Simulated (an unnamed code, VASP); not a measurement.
Mn: VASP beside the unnamed code

```
CELL_PARAMETERS angstrom
2.48744 0.00000 0.00000
-1.24372 2.15418 0.00000
0.00000 0.00000 8.00749
ATOMIC_POSITIONS crystal
Mn 0.00000 0.00000 0.87750
Mn 0.00000 0.00000 0.37750
Mn 0.33333 0.66667 0.12750
Mn 0.66667 0.33333 0.62750
```

Alike in both runs: functional PBE; k mesh 9 × 9 × 2; occupations gaussian, width 0.1 eV; no spin polarisation.

The unnamed code relaxed the structure, and its values are those at the end. VASP's run is a single point on that final structure, the one shown.

```csv
,VASP,unnamed code
version,VASP 6.6.1,unnamed code
potentials or method,"VASP PAW PBE potentials, release 64 (Mn_pv)","scalar-relativistic, plane waves, PAW"
plane-wave cutoff (eV),520,420
valence electrons in the cell,52,60
```

The unnamed code gave:

```
gap on the k mesh at the Fermi level (eV) : none
pressure (GPa)                            : -0.2
```

Task: Which values does VASP return?

Result: gap on the k mesh at the Fermi level (eV): none; pressure (GPa): -0.3.

A gap of «none» marks a metal or a gap that the smearing closes. The functional is the same, so the differences come from potentials, cutoffs and numerics. The two sets of potentials don't hold the same shells in valence.

Caveats: the k mesh is coarse (spacing up to 0.39 Å⁻¹), so the values aren't converged; the run has no spin polarisation. Spin polarisation is off, so any magnetic state and its effect on volume and gap are missing.
